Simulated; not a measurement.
# What DFT gives for HfNCl

```
CELL_PARAMETERS angstrom
3.85110 -0.02197 -0.00840
-0.01901 3.27952 0.01528
-0.01764 0.03710 8.21596
ATOMIC_POSITIONS crystal
Cl 0.26955 0.22150 0.32945
Cl 0.74210 0.75647 0.66063
N 0.22956 0.28220 0.96438
N 0.75551 0.74165 0.02896
Hf 0.24711 0.73545 0.09913
Hf 0.72232 0.26313 0.88578
```

Method: r2SCAN, no spin polarisation; PAW, plane waves to 500 eV, 5×6×3 (shifted by 0.5, 0.5, 0 steps) mesh, fermi-dirac occupations (width 0.1 eV), atoms fixed.

Problem. Is the cell too large or too small?

Solution. The pressure is 27.4 GPa (compression positive), so with the atoms held at these fractions the cell would first expand; the forces are large, so a full relaxation may end otherwise. The principal stresses 16.3, 27.6, 38.4 GPa differ, so its shape would change too.

Problem. What is the character of the valence top and the conduction bottom?

Solution. Within 0.7 eV of the edges, the states project mainly on N p (77 %) below the gap and on Hf d (77 %) above it.

Problem. What is the band gap?

Solution. The gap on the k mesh is 3.58 eV; the mesh may miss the band edges, so the true gap of this level can be smaller.

Problem. Is it stable against the elements?

Solution. -1.81 eV an atom against the elements' usual phases (free molecules for gases, crystals otherwise, with no correction for O₂ or N₂), so it is bound against them; other compounds may still compete. Relaxing would lower it.

Problem. Where is the largest force?

Solution. The largest is on N3: 5.14 eV/Å, components (0.69, -3.98, -3.19). It makes 170° with the line to a nearest neighbour, Hf5 at 1.86 Å, pointing away from it.

Origin: a known structure type with other elements, at an estimated volume, so it need not be a known compound. Caveats: an odd or shifted mesh can miss the band edges, so this level's true gap may be smaller; atoms or cell far from equilibrium.

Cost: the run behind this (6 atoms in its input) needed 87 s of wall time on one thread (processor not recorded). The program was a development build.
